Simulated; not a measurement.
**TiB2: reading a single point**

```
B Ti
1.0
     1.57742    2.65388    0.03877
    -1.52890    2.62587   -0.01505
     0.05766    0.01467    3.30124
B Ti
2 1
Direct
  0.33075 0.38787 0.44133
  0.69391 0.61039 0.52370
  0.08107 0.93872 0.03129
```

The numbers come from plane-wave PAW DFT: r2SCAN, no spin polarisation, 500 eV, 7×7×6 (shifted by 0.5, 0, 0.5 steps) k points, fermi-dirac occupations (width 0.1 eV). Nothing was relaxed.

(1) Is the cell too large or too small?

(2) What is the formation energy?

(3) How is the charge shared?

(4) What happens at the Fermi level?

Origin: a cell with some sites substituted, so it need not be a known compound. Caveats: the k mesh is coarse if the cell is a metal; atoms or cell far from equilibrium.

Answers

(1) The pressure is 2.3 GPa (compression positive), so with the atoms held at these fractions the cell would first expand; the forces are large, so a full relaxation may end otherwise. The principal stresses -7.6, -0.9, 15.5 GPa differ, so its shape would change too.

(2) -0.69 eV an atom against the elements' usual phases (free molecules for gases, crystals otherwise, with no correction for O₂ or N₂), so it is bound against them; other compounds may still compete. Relaxing would lower it.

(3) Bader charges in e: Ti +1.51, B -0.93 to -0.58. In the mean Ti gives up most and B takes most.

(4) It is a metal on this mesh, though the bands barely overlap, with about 0.096 states/eV a cell as the mean within 0.25 eV of the Fermi level, mostly Ti d (75 %) and B p (23 %).

Cost: the run behind this (3 atoms in its input) took 23 s of wall time on 2 threads (processor not recorded). The program was a development build.
